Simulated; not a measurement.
The calculation used an electronic-structure code, DFT PBE, scalar-relativistic, plane waves, PAW. Settings: cutoff 420 eV, Γ-centred meshes spaced at most about 0.3 Å⁻¹, and about 0.25 Å⁻¹ or finer for metals (2π included), Gaussian smearing. No spin polarisation.

Each guess is relaxed in cell and atoms at zero pressure, on a coarse mesh first where it starts far from rest and then on a converged one. The steps can't lower the symmetry of the start, but it can rise. Energies are static (0 K, no zero-point motion).

Two unrelaxed guesses for Cs2Ge3:

A.

```yaml
crystal:
  lattice:
    - [6.98104, 0.00000, 0.00000]
    - [0.00000, 6.98104, 0.00000]
    - [0.00000, 0.00000, 6.98104]
  atoms:
    - { symbol: Cs, position: [0.00000, 0.00000, 0.00000] }
    - { symbol: Cs, position: [0.50000, 0.50000, 0.50000] }
    - { symbol: Ge, position: [0.00000, 0.50000, 0.50000] }
    - { symbol: Ge, position: [0.50000, 0.00000, 0.50000] }
    - { symbol: Ge, position: [0.50000, 0.50000, 0.00000] }
```

B.

```yaml
crystal:
  lattice:
    - [4.14174, 0.00000, 0.00000]
    - [-2.07087, 3.58686, 0.00000]
    - [0.00000, 0.00000, 7.87691]
  atoms:
    - { symbol: Cs, position: [0.33333, 0.66667, 0.00000] }
    - { symbol: Cs, position: [0.33333, 0.66667, 0.50000] }
    - { symbol: Ge, position: [0.00000, 0.00000, 0.25190] }
    - { symbol: Ge, position: [0.00000, 0.00000, 0.74810] }
    - { symbol: Ge, position: [0.66667, 0.33333, 0.00000] }
```

Problem. Do they relax into the same structure? If not, which is lower?

Solution. No. B ends lower, by 0.90 eV/atom. A: Pm-3m at 68.0 Å³/atom → Pm-3m at 46.5 Å³/atom; B: P-6m2 at 23.4 Å³/atom → P-6m2 at 44.5 Å³/atom. Counting Ge atoms around Cs (those within 1.25 times the shortest such distance or 1.15 times the sum of covalent radii; a plus sign parts nearer from farther groups; the shortest distance is added where it is long for a bond; a slash parts the counts of unlike sites), the end of A has Cs 6/12 from 4.3 Å and the end of B has Cs 9/6+6 from 4.3 Å. The end of B holds Ge–Ge pairs (shortest 2.40 Å); in the end of A the shortest Ge–Ge distance is 4.35 Å. End of A. Conventional cell: a = 6.150 Å. Cs on its first site has 12 Ge at 4.35 Å; Cs on its second site has 6 Ge at 3.08 Å; around Ge lie 2 Cs at 3.08 Å, 4 Cs at 4.35 Å and 8 Ge at 4.35 Å. End of B. Conventional cell: a = 5.685 Å, c = 7.942 Å. Around Cs on its first site lie 3 Ge at 3.28 Å, 6 Ge at 3.49 Å and 2 Cs at 3.97 Å; around Cs on its second site lie 2 Cs at 3.97 Å, 6 Ge at 4.30 Å and 6 Ge at 5.15 Å; Ge on a site of symmetry 3m has 1 Ge at 2.40 Å, 3 Ge at 3.49 Å, 3 Cs at 3.49 Å and 3 Cs at 4.30 Å; 1 more site not described.

Ends held by symmetry can be saddle points. Neither end is the lowest form computed: that has space group Immm (No. 71) and lies 0.37 eV/atom below the better end. Even the lowest of the cells shown lies +0.35 eV/atom against the elements. Some candidate types were left out of the draw beforehand, so a known form may be missing.
